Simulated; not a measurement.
Below is a relaxed structure of MgZn₂O₃. The cell was found from a structure generator's guess, not taken from experiment.

All numbers below come from DFT PBE, scalar-relativistic, plane waves, PAW. Cutoff 420 eV, Γ-centred mesh, Gaussian smearing, no spin polarisation.

```cif
data_structure
_symmetry_space_group_name_H-M 'P 1'
_symmetry_Int_Tables_number 1
_cell_length_a 6.8004
_cell_length_b 6.8004
_cell_length_c 6.8004
_cell_angle_alpha 154.097
_cell_angle_beta 154.097
_cell_angle_gamma 36.959
_cell_volume 59.93
loop_
_atom_site_label
_atom_site_type_symbol
_atom_site_fract_x
_atom_site_fract_y
_atom_site_fract_z
_atom_site_occupancy
Mg1 Mg 0.00000 0.00000 0.00000 1
Zn1 Zn 0.66735 0.66735 0.00000 1
Zn2 Zn 0.33265 0.33265 0.00000 1
O1 O 0.83461 0.83461 0.00000 1
O2 O 0.50000 0.50000 0.00000 1
O3 O 0.16539 0.16539 0.00000 1
```

Energies over the elements count from the elements' standard structures at the same level (O₂ as a molecule), with no fitted energy shifts.

**Question.** What space group does it have?

**Answer.** I4/mmm (No. 139), with Mg and Zn ordered on rock salt sites. Conventional cell: a = 3.048 Å, c = 12.900 Å. Around Mg lie 6 O at 2.13–2.16 Å; Zn is surrounded by 6 O at 2.16 Å; O on a site of symmetry 4mm is surrounded by 1 Mg at 2.13 Å and 5 Zn at 2.16 Å; O on a site of symmetry 4/mmm is surrounded by 4 Mg at 2.16 Å and 2 Zn at 2.16 Å.

**Question.** How far does it lie from the elements in energy?

**Answer.** −1.746 eV/atom. A negative formation energy is needed for stability but isn't enough: competing phases decide.

**Question.** Is it a metal?

**Answer.** No, the gap on the 12×12×12 mesh is 1.44 eV.

The last run used a 12×12×12 mesh for its 6-atom cell and Gaussian smearing of 0.02 eV. Kohn–Sham gaps at this level usually fall short of measured ones. A structure relaxed within its symmetry needn't be a true minimum.

Wall-clock times with 6 atoms in the input, where recorded: PBE single point, 1.5 s; PBE cell relaxation, 8 s. They ran on 4 threads of Intel Xeon 6975P-C (Granite Rapids). Launch command: `dft run input.yaml --threads 4 --pin off --max-ram 8192MiB --backend cpu --events-out ev --progress --plain --runs-dir out`. Each time covers all that its run computed. The hosts were shared, so the times are rough. The program was a development build.
